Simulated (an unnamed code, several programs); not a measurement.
Al2SbP, ordered on the zincblende lattice (R3m) with 4 atoms a cell, relaxed with r2SCAN in the unnamed code (plane waves, PAW): the symmetry is R3m (No. 160, trigonal); conventional cell a = 4.115 Å, c = 20.257 Å, 24.76 Å³ an atom. P has 4 Al at 2.37–2.47 Å; Sb has 4 Al at 2.59–2.66 Å; Al has 3 P at 2.47 Å and 1 Sb at 2.66 Å; Al has 1 P at 2.37 Å and 3 Sb at 2.59 Å. The cell was then scaled with its shape and fractional coordinates held, which makes it stiffer than a relaxed compression. These are computed values for a spin-unpolarised cell that may be hypothetical; none is a measurement.

| V (Å³/atom) | E (meV/atom) |
| --- | --- |
| 23.274 | 21.64 |
| 24.017 | 5.10 |
| 24.759 | 0.00 |
| 26.245 | 17.70 |

Question: Pass a cubic E = c₀ + c₁u + c₂u² + c₃u³, with u = V − 24.574 Å³, through these points.

Answer: c₀ = 0.29, c₁ = -3.266, c₂ = 9.275, c₃ = -0.6500 (meV and Å³).

Question: Where is the minimum, and what bulk modulus follows?

Answer: dE/du = 0 at u = +0.179, so V₀ = 24.75 Å³. B = V₀ d²E/dV² = 24.75 × (2c₂ + 6c₃u) = 24.75 × 17.851 = 442 meV/Å³, and 1 meV/Å³ is 0.16022 GPa: 71 GPa. A third-order Birch-Murnaghan fit to all five points gives 24.76 Å³ and 70 GPa.

Question: Predict the energy and the pressure at the withheld volume, 25.502 Å³.

Answer: With u = +0.928: E ≈ 4.73 meV and P = −dE/dV ≈ -1.97 GPa. The run gives 4.68 meV and, from its stress, -1.96 GPa.

Timing: 5 of the runs behind this (r2SCAN single point; inputs of 4 atoms) took 9.1 to 10 s of wall time each (median 9.4 s), on 2 threads of Arm Neoverse V1. Launch command: `dft run input.yaml --threads 2 --pin off --max-ram 2764MiB --backend cpu --events-out ev --progress --plain --runs-dir out`. The hosts were shared, so the times are rough. The unnamed code was a development build.
